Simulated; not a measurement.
Nb3Ir (A15 type) from its elements: all-electron against pseudopotential results

```
Ir Nb
1.0
     5.16427    0.00000    0.00000
     0.00000    5.16427    0.00000
     0.00000    0.00000    5.16427
Ir Nb
2 6
Direct
  0.00000 0.00000 0.00000
  0.50000 0.50000 0.50000
  0.25000 0.00000 0.50000
  0.75000 0.00000 0.50000
  0.50000 0.25000 0.00000
  0.50000 0.75000 0.00000
  0.00000 0.50000 0.25000
  0.00000 0.50000 0.75000
```

The cell comes from a relaxation on PAW files under the same functional, begun from a prototype that needn't be the stable phase.

Level of theory: DFT with PBE, scalar-relativistic, in the program; a Γ-centred 7×7×7 k mesh, Fermi–Dirac smearing of 0.05 eV, no spin polarisation. LAPW: all electrons, basis error target 1 meV/atom; PAW: frozen-core files, cutoff 420 eV.

The elements are taken as Ir fcc, Nb bcc, each relaxed on PAW files under the same functional and computed by the same method as the compound; zero-point and thermal terms are left out.

Spin–orbit coupling is left out, which matters for the heavy atoms.

Q: What is the formation energy by LAPW, and how far do the other methods lie from it?

A: -0.430 eV/atom; PAW -0.2 meV/atom. The compound is bound against these elements; other compounds of the system weren't compared.

Q: Give the LAPW value for one formula unit in kJ/mol.

A: -0.430 eV/atom × 4 atoms × 96.485 kJ/(mol·eV) = -166.0 kJ/mol, at zero temperature and without zero-point motion.

Q: What Bader charges does the PAW density give?

A: Ir1 -2.04 e, Nb3 +0.68 e.

Of two timed runs behind this (inputs of 8 atoms), the shorter needed 45 s of wall time and the longer 4.5 min, on 2 threads of Intel Xeon at 2.7 GHz. Launch command: `dft run input.yaml --threads 2 --pin off --max-ram 5120MiB --backend cpu --events-out ev --progress --plain --runs-dir out`. The hosts were shared, so the times are rough. The program was a development build.
